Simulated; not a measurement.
The base level is DFT PBE, scalar-relativistic, plane waves, PAW. All cells share a 420 eV cutoff and Γ-centred k meshes spaced about 0.3 Å⁻¹ or finer (0.25 for metals, 2π included). No spin polarisation.

Structures of Ge3Br4, relaxed with PBE:

A.

Space group P-3m1 (No. 164). a = 4.176 Å, b = 4.176 Å, c = 16.083 Å, α = 90.00°, β = 90.00°, γ = 120.00°
```json
{"atom": "Ge", "site": "2d", "symmetry": "3m.", "x": "0.6667", "y": "0.3333", "z": "0.9780"}
{"atom": "Ge", "site": "1b", "symmetry": "-3m.", "x": "0.0000", "y": "0.0000", "z": "0.5000"}
{"atom": "Br", "site": "2d", "symmetry": "3m.", "x": "0.6667", "y": "0.3333", "z": "0.8324"}
{"atom": "Br", "site": "2d", "symmetry": "3m.", "x": "0.3333", "y": "0.6667", "z": "0.5966"}
```

B.

Space group I4/mcm (No. 140). a = 12.999 Å, b = 12.999 Å, c = 7.359 Å, α = 90.00°, β = 90.00°, γ = 90.00°
```
atom  site  symmetry       x       y       z
  Ge    8h      m.2m  0.0944  0.5944  0.5000
  Ge    4b      -42m  0.0000  0.5000  0.2500
  Br   16k       m.. 0.2713  0.5669  0.5000
```

With PBE the energies per atom relative to A are: B +69 meV.

Question: What do the differences become with r2SCAN (500 eV) at these PBE geometries?

Answer: The order stays A < B.

| cell | group | coarse PBE screen (meV/atom, to 10) | PBE, fine mesh (meV/atom) | r2SCAN at the PBE cell (meV/atom) | r2SCAN pressure (GPa) | gap PBE (eV) | gap r2SCAN (eV) |
| --- | --- | --- | --- | --- | --- | --- | --- |
| A | P-3m1 | 0 | 0 | 0 | -1.3 | 0.00 | 0.16 |
| B | I4/mcm | 70 | 69 | 60 | -1.1 | 0.62 | 0.95 |

Energies count from A, gaps are read on the mesh, and pressure is positive in compression.

No dispersion correction is applied, so the spacing and binding between layers, chains or molecules are poorly described (P-3m1, I4/mcm), and this can change margins and order among such cells. Kohn–Sham gaps at this level usually fall short of measured ones. The zero gap of P-3m1 may come from the functional, which often closes small gaps, or the cell may be a true semimetal. A has imaginary phonons (to 56i cm⁻¹ on its k mesh, which matters in a metal), so it may be a saddle point. A kick in its own cell came back all the same. Other cells relaxed within their symmetry can be saddle points.

Wall time of the runs, where recorded: r2SCAN single point (2 runs, 7 to 14 atoms), 85 s to 4 min each on one thread; PBE cell relaxation (2 runs, 7 to 14 atoms), 2.8 to 5.5 min each on one thread; PBE phonon run, 21 min on 3 threads. They ran on Intel Xeon at 2.5 GHz (Skylake/Cascade Lake). Launch command of the longest: `dft run input.yaml --threads 3 --pin off --max-ram 7680MiB --backend cpu --events-out ev --progress --plain --runs-dir out`. The times give a sense of scale, and aren't a controlled comparison. The hosts were shared with other jobs. The program was a development build.
